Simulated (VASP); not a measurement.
# A VASP 6.6.1 single-point calculation on Li$_{2}$S

INCAR

```
NBANDS = 8
LREAL = .FALSE.
ISMEAR = -4
LASPH = .TRUE.
LWAVE = .FALSE.
METAGGA = R2SCAN
PREC = Accurate
ENCUT = 520
EDIFF = 1E-7
NSW = 0
ISIF = 2
SIGMA = 0.1
ALGO = Normal
IBRION = -1
NELM = 120
LCHARG = .FALSE.
```

KPOINTS

```
KPOINTS created by Atomic Simulation Environment
0
Gamma
8 8 8
0 0 0
```

POSCAR

```
S  Li
 1.0000000000000000
    -0.0000000000000000    2.8452942294682249    2.8452942294682249
     2.8452942294682249    0.0000000000000000    2.8452942294682249
     2.8452942294682249    2.8452942294682249   -0.0000000000000000
 S   Li
   1   2
Cartesian
 -0.0000000000000000  0.0000000000000000  0.0000000000000000
  1.4226471147341122  1.4226471147341122  1.4226471147341122
  4.2679413442023364  4.2679413442023364  4.2679413442023364
```

The recommended PBE PAW datasets give the neutral cell 12 valence electrons.

Command

```
mpirun -np 1 vasp_std
```

**Question.** Predict the outcome of this run.

**Answer.** It converged. Results: gap between bands v and c on the k mesh 3.86 eV; least direct gap on the k mesh 5.05 eV; pressure -0.1 GPa. Band v is the last that the valence electrons fill when counted band by band, and c is the next.

OSZICAR

```
N       E                     dE             d eps       ncg     rms          rms(c)
DAV:   1     0.313669091975E+02    0.31367E+02   -0.63267E+03   464   0.151E+03
DAV:   2    -0.148966233916E+02   -0.46264E+02   -0.45074E+02   616   0.175E+02
DAV:   3    -0.190348536957E+02   -0.41382E+01   -0.41382E+01   704   0.717E+01
DAV:   4    -0.194191277334E+02   -0.38427E+00   -0.38427E+00   744   0.165E+01
DAV:   5    -0.194252006213E+02   -0.60729E-02   -0.60729E-02   728   0.237E+00    0.405E+00
DAV:   6    -0.173493892370E+02    0.20758E+01   -0.83420E-01   680   0.898E+00    0.410E+00
DAV:   7    -0.173736549786E+02   -0.24266E-01   -0.30886E-01   680   0.406E+00    0.209E+00
DAV:   8    -0.173806759135E+02   -0.70209E-02   -0.13617E-02   496   0.139E+00    0.302E-01
DAV:   9    -0.173817079603E+02   -0.10320E-02   -0.60434E-03   720   0.733E-01    0.325E-01
DAV:  10    -0.173816602610E+02    0.47699E-04   -0.18920E-04   760   0.144E-01    0.204E-01
DAV:  11    -0.173816534786E+02    0.67824E-05   -0.21396E-04   616   0.126E-01    0.150E-02
DAV:  12    -0.173816534568E+02    0.21863E-07   -0.13394E-05   776   0.352E-02    0.160E-02
DAV:  13    -0.173816536087E+02   -0.15192E-06   -0.33416E-07   664   0.727E-03    0.699E-03
DAV:  14    -0.173816528910E+02    0.71770E-06   -0.39692E-07   784   0.750E-03    0.501E-03
DAV:  15    -0.173816530109E+02   -0.11991E-06   -0.62084E-09   568   0.121E-03    0.313E-03
DAV:  16    -0.173816531312E+02   -0.12029E-06   -0.23430E-09   576   0.706E-04    0.486E-04
DAV:  17    -0.173816531458E+02   -0.14650E-07   -0.30229E-10   464   0.241E-04
   1 F= -.17381653E+02 E0= -.17381653E+02  d E =0.000000E+00
```

Standard output (part)

```
POSCAR found type information on POSCAR S Li
 POSCAR found :  2 types and       3 ions
 LDA part: xc-table for (None), standard interpolation
 POSCAR, INCAR and KPOINTS ok, starting setup
 WAVECAR not read
 entering main loop
```

On sound settings r²SCAN gives a gap of 3.86 eV on its mesh and a pressure of -0.1 GPa for the intended cell.

Timing: the VASP run behind this (3 atoms in its input) took 56 s of wall time on one MPI rank of Intel Xeon Platinum 8488C. The host was shared with other jobs, which can slow a run.
